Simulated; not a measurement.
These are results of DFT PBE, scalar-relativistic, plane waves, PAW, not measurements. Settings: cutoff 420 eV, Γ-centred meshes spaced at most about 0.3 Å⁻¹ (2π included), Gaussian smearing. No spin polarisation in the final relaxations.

These are static total energies at zero pressure.

Compare these two cells of GaB3As4, each relaxed at this level.

1.

```cif
data_structure
_symmetry_space_group_name_H-M 'P-4m2'
_symmetry_Int_Tables_number 115
_cell_length_a 3.5341
_cell_length_b 3.5341
_cell_length_c 10.2730
_cell_angle_alpha 90.000
_cell_angle_beta 90.000
_cell_angle_gamma 90.000
_cell_volume 128.30
loop_
_atom_site_label
_atom_site_type_symbol
_atom_site_symmetry_multiplicity
_atom_site_Wyckoff_symbol
_atom_site_fract_x
_atom_site_fract_y
_atom_site_fract_z
_atom_site_occupancy
Ga1 Ga 1 a 0.00000 0.00000 0.00000 1
B1 B 2 f 0.50000 0.50000 0.26978 1
B2 B 1 d 0.00000 0.00000 0.50000 1
As1 As 2 g 0.50000 0.00000 0.15641 1
As2 As 2 g 0.00000 0.50000 0.38505 1
```

2.

```cif
data_structure
_symmetry_space_group_name_H-M 'P-43m'
_symmetry_Int_Tables_number 215
_cell_length_a 5.0559
_cell_length_b 5.0559
_cell_length_c 5.0559
_cell_angle_alpha 90.000
_cell_angle_beta 90.000
_cell_angle_gamma 90.000
_cell_volume 129.24
loop_
_atom_site_label
_atom_site_type_symbol
_atom_site_symmetry_multiplicity
_atom_site_Wyckoff_symbol
_atom_site_fract_x
_atom_site_fract_y
_atom_site_fract_z
_atom_site_occupancy
Ga1 Ga 1 b 0.50000 0.50000 0.50000 1
B1 B 3 d 0.50000 0.00000 0.00000 1
As1 As 4 e 0.76643 0.23357 0.76643 1
```

Question: Which would you expect to be lower, and how large is the difference?

Answer: Cell 1 is lower, by 48 meV/atom. Cell 1 has Ga and B ordered on zinc blende sites, space group P-4m2 (No. 115), 16.0 Å³/atom and a gap of 0.49 eV on its mesh; cell 2 has Ga and B ordered on zinc blende sites, space group P-43m (No. 215), 16.2 Å³/atom and a gap of 0.47 eV. In cell 1, Ga is surrounded by 4 As at 2.39 Å; B on a site of symmetry 2mm has 4 As at 2.12–2.13 Å; As on its first site is surrounded by 2 B at 2.12 Å and 2 Ga at 2.39 Å; 2 more sites not described. In cell 2, Ga is surrounded by 4 As at 2.33 Å; around B lie 4 As at 2.15 Å; As is surrounded by 3 B at 2.15 Å and 1 Ga at 2.33 Å. Both come from invented guesses.

Kohn–Sham gaps at this level usually fall short of measured ones. Cells relaxed within their symmetry can be saddle points.

Of two of the runs behind this (PBE cell relaxation; inputs of 8 atoms), the shorter took 87 s of wall time and the longer 2.8 min, on one thread of Arm Neoverse V1. Launch command: `dft run input.yaml --threads 1 --pin off --max-ram 2560MiB --backend cpu --events-out ev --progress --plain --runs-dir out`. The hosts were shared, so the times are rough. The program was a development build.
